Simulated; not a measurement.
Runs of the program on TePd. Symmetry: P-6m2, No. 187, hexagonal system. The conventional cell has a = 4.035 Å, b = 4.035 Å, c = 3.938 Å, α = 90.00°, β = 90.00°, γ = 120.00°. Around Pd (site symmetry -6m2) lie 6 Te at 3.05 Å. Te (site symmetry -6m2) is surrounded by 6 Pd at 3.05 Å. Measurements of this composition are mostly on another form, of space group No. 194.

| task | level | spin | cell | points for each segment of the path | gap on the mesh (eV) | pressure (GPa) | relaxed volume (Å³/atom) |
| --- | --- | --- | --- | --- | --- | --- | --- |
| relaxation of cell and atoms | r2SCAN+D3(BJ) | off | relaxed | - | none | 0.0 | (a) |
| relaxation of cell and atoms | r2SCAN | off | relaxed | - | none | 0.0 | 22.62 |
| relaxation of cell and atoms | r2SCAN+D4 | off | relaxed | - | none | 0.0 | (b) |
| band structure | r2SCAN | SOC, no magnetisation | as given | 14 | none | -11.9 | - |
| relaxation of cell and atoms | r2SCAN+rVV10 | off | relaxed | - | none | 0.0 | 22.26 |

Alike in all rows: potentials or basis built-in PAW; k mesh 8 × 8 × 7; cutoff (eV) 500; smearing fermi-dirac 0.05 eV.

Estimate the missing entries.

(a) 22.17; (b) 22.35.

Caveats: the PAW data sets come from PBE, with cores solved anew for the run's functional, which leaves a small shift of forces and pressure; the volume moved by over 15 % (some runs); the plane-wave basis is chosen anew once the cell has moved, so the energies of steps on either side of that aren't comparable (some runs); pairwise dispersion overbinds metals, which lowers pressure and volume (some runs); the dispersion damping was fitted for another functional or another form of the correction (some runs).

A k mesh can miss the band edges, and rows without SOC leave out spin-orbit coupling on Pd, Te.

A gap of «none» marks a metal or a gap under the smearing width.

Run times: 5 timed runs behind this (inputs of 2 atoms) needed 69 s to 1.7 min of wall time each (median 77 s), on 2 threads of Arm Neoverse V1. Among them: r2SCAN band structure with spin-orbit coupling, 69 s; r2SCAN cell relaxation, 77 s; r2SCAN+D3(BJ) cell relaxation, 77 s; r2SCAN+D4 cell relaxation, 80 s. Launch command: `dft run input.yaml --threads 2 --pin off --max-ram 5632MiB --backend cpu --events-out ev --progress --plain --runs-dir out`. The times give a sense of scale, and aren't a controlled comparison. The hosts were shared with other jobs. The program was a development build.
